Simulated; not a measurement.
Levels of theory for YGa₃N₄ (ordering on wurtzite)

All numbers come from a plane-wave code. (Calculated; non-magnetic; the phase may be known or hypothetical.)

The cell is YGa₃N₄, ordered on the wurtzite lattice (Cm) with 8 atoms a cell; cell and atoms were relaxed with r2SCAN. It is monoclinic, Cm (No. 8); a = 12.177 Å, b = 3.335 Å, c = 5.794 Å, β = 117.9° in the conventional setting, 12.99 Å³ an atom. Around Ga lie 4 N at 1.96–2.09 Å; around Ga lie 4 N at 1.92–2.06 Å; around N lie 3 Ga at 1.96–1.97 Å and 1 Y at 2.21 Å; around N lie 4 Ga at 2.04–2.09 Å; around Ga lie 4 N at 1.92–2.04 Å; around Y lie 4 N at 2.14–2.22 Å; around N lie 2 Ga at 1.92 Å and 2 Y at 2.14 Å; around N lie 3 Ga at 1.98–1.99 Å and 1 Y at 2.22 Å.

```yaml
crystal:
  lattice:
    - [6.08823, -1.66766, -0.02490]
    - [6.08823, 1.66766, -0.02490]
    - [-2.69341, 0.00000, 5.12992]
  atoms:
    - { symbol: Ga, position: [0.99248, 0.99248, 0.31910] }
    - { symbol: Ga, position: [0.25327, 0.25327, 0.91501] }
    - { symbol: N, position: [0.81065, 0.81065, 0.11748] }
    - { symbol: N, position: [0.06192, 0.06192, 0.72437] }
    - { symbol: Ga, position: [0.50534, 0.50534, 0.84331] }
    - { symbol: Y, position: [0.75276, 0.75276, 0.42589] }
    - { symbol: N, position: [0.32707, 0.32707, 0.68647] }
    - { symbol: N, position: [0.54651, 0.54651, 0.21837] }
```

Band edges at fixed r2SCAN geometry:

| level | k mesh | gap (eV) | kind | edges | least direct gap (eV) | rough cost |
| --- | --- | --- | --- | --- | --- | --- |
| PBE | 8×8×6 | 1.34 | indirect | A → Γ | 1.69 | 80 core-seconds |
| PBE+SOC | 8×8×6 | 1.34 | indirect | A → Γ | 1.69 | 9 core-minutes |
| r2SCAN | 8×8×6 | 1.72 | indirect | A → Γ | 2.07 | 120 core-seconds |
| HSE06 | 4×4×4 | 2.51 | indirect | A → Γ | 2.83 | 9 core-minutes |
| PBE0 | 4×4×4 | 3.20 | indirect | A → Γ | 3.50 | 9 core-minutes |

PBE: smearing of 0.02 eV; the others have fixed occupations.
Wave cutoffs: 420 eV, 500 eV (r2SCAN).
Costs come from shared machines and give only the order; PBE's includes the band path. The runs had 4 threads of Arm Neoverse V1 (shared host).

HSE06 gives an indirect gap of 2.51 eV, from A to Γ; the least direct gap is 2.83 eV at Γ. Spin-orbit coupling changes the PBE gap by 0.00 eV, to 1.34 eV.

r2SCAN covers 32 % of the step from PBE to HSE06, while HSE06 needs about 5 times r2SCAN's cost (on a coarser mesh). For gaps to 0.1 eV, spin-orbit coupling (up to 0.01 eV here) can be left out. Among these functionals the gap stays indirect.

Only the levels marked +SOC include spin-orbit coupling.

The meshes of the hybrids are coarse, so their gaps aren't converged to the digits shown.
